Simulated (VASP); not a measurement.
A run of VASP 6.6.1 is set up as follows.

File INCAR:

```
SYSTEM = BeS
PREC = Accurate
ENCUT = 520
EDIFF = 1E-6
ISMEAR = 0
SIGMA = 0.02
LREAL = .FALSE.
LASPH = .TRUE.
NELM = 100
ALGO = Normal
ISIF = 2
LWAVE = .FALSE.
LCHARG = .FALSE.
GGA = PE
NBANDS = 16
```

Contents of KPOINTS:

```
Automatic mesh
0
G
  9 9 4
  0 0 0
```

Contents of POSCAR:

```
BeS
1.0
    3.4392453168      0.0000000000      0.0000000000
   -1.7196226584      2.9784738142      0.0000000000
    0.0000000000      0.0000000000      5.6671438580
Be S
2 2
Direct
    0.3333333333      0.6666666667      0.6433126271
    0.6666666667      0.3333333333      0.1433126271
    0.3333333333      0.6666666667      0.0174697329
    0.6666666667      0.3333333333      0.5174697329
```

Potentials or basis: VASP PAW PBE potentials, release 64 (Be, S).

Launch:

```console
$ cat potpaw_PBE.64/Be/POTCAR potpaw_PBE.64/S/POTCAR > POTCAR
$ mpirun -np 1 vasp_std > vasp.out
```

(1) What does it give for the band gap on the k mesh?

(2) Estimate the pressure.

Results:

(1) 3.71 eV, indirect (least direct gap 5.09 eV).

(2) 0.0 GPa.

Caveat: an odd mesh through Γ misses points on the zone boundary, where band edges often lie.

Cost: the PBE single point behind this (4 atoms in its input) needed 17 s of wall time on one MPI rank of AMD EPYC 9R45 (Zen 5). The host was shared with other jobs, which can slow a run.
